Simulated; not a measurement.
Set up this calculation, as the native input.

- Task: single point
- Functional: PBEsol
- Potentials or basis: built-in PAW
- Cutoff: 420 eV (not typed: the program's choice for these potentials)
- k mesh: 4 × 6 × 7
- Occupations: gaussian, width 0.05 eV
- Spin: collinear spin, antiferromagnetic start
- Starting moments: [0.6, -0.6, 0.0, 0.0, 0.0, 0.0, 0.0, 0.0] μB
- Hubbard terms: Cu d U = 2 eV, Ta d U = 2 eV
- Hubbard projectors: ortho-atomic (the default)
- Double counting: fll (the default)

The system is TaCuO2.

```xyz
8
Lattice="0.0000 1.7523 11.0186 -3.0351 0.0000 0.0000 0.0000 -1.7523 5.5093" Properties=species:S:1:pos:R:3 pbc="T T T"
Cu    0.0000    0.0000    8.2639
Cu   -1.5176   -0.8762    2.7546
Ta    0.0000    0.0000    0.0000
Ta   -1.5176    0.8762    5.5093
O     0.0000    0.0000    4.4080
O    -1.5176    0.8762    9.9173
O     0.0000    0.0000   12.1199
O    -1.5176   -0.8762    6.6106
```

The cell comes from a database or a generator and needn't be the stable form of this composition.

The cell isn't the ideal one: another cell of the same crystal, with 8 atoms.

One way to write it, as run:

input.yaml

```yaml
crystal:
  lattice:
    - [0.0, 1.75232022, 11.01859898]
    - [-3.03510766, 0.0, 0.0]
    - [0.0, -1.75232022, 5.50929949]
  atoms:
    - { symbol: Cu, position: [0.5, 0.0, 0.5], spin: 0.6 }
    - { symbol: Cu, position: [0.0, 0.5, 0.5], spin: -0.6 }
    - { symbol: Ta, position: [0.0, 0.0, 0.0] }
    - { symbol: Ta, position: [0.5, 0.5, 0.0] }
    - { symbol: O, position: [0.2667, 0.0, 0.2667] }
    - { symbol: O, position: [0.7667, 0.5, 0.2667] }
    - { symbol: O, position: [0.7333, 0.0, 0.7333] }
    - { symbol: O, position: [0.2333, 0.5, 0.7333] }
hamiltonian:
  xc: pbesol
  pseudopotentials: { kind: paw }
  hubbard:
    sites:
      - { species: Cu, l: d, u_eff: 2.0 }
      - { species: Ta, l: d, u_eff: 2.0 }
magnetization:
  spin_polarized: true
kpoints:
  mp_grid: { grid: [4, 6, 7] }
scf:
  occupations: { method: gaussian, width: 0.05 }
output:
  forces: true
  stress: true
  eigenvalues: true
```

Potentials or basis: built-in PAW.

The run is started by

```bash
$ dft run input.yaml --threads 4 --pin off --max-ram 11264MiB --backend cpu --events-out ev --progress --plain --runs-dir out
```

It gave:

```json
{
 "Pressure": "11.8 GPa",
 "Largest force": "1.519 eV/Å",
 "Band gap on the k mesh": "none (metal or under the smearing width)",
 "Net moment": "-0.26 μB per cell",
 "Absolute moment": "0.29 μB per cell",
 "Site moments": "Cu +0.00; Ta -0.06; O -0.01 μB"
}
```

Caveat: the magnetic or orbital state may not be the lowest; the pressure holds a Pulay correction of +0.6 GPa for the finite cutoff; the PAW data sets come from PBE, with cores solved anew for the run's functional, which leaves a small shift of forces and pressure; forces of over 1 eV/Å show positions far from the minimum, so gaps and moduli don't describe the material at rest; the starting moments weren't kept.

Wall time 42 s on 4 threads of AMD EPYC 9R45 96-Core Processor (Zen 5), on a shared host, peak memory 2.7 GiB.
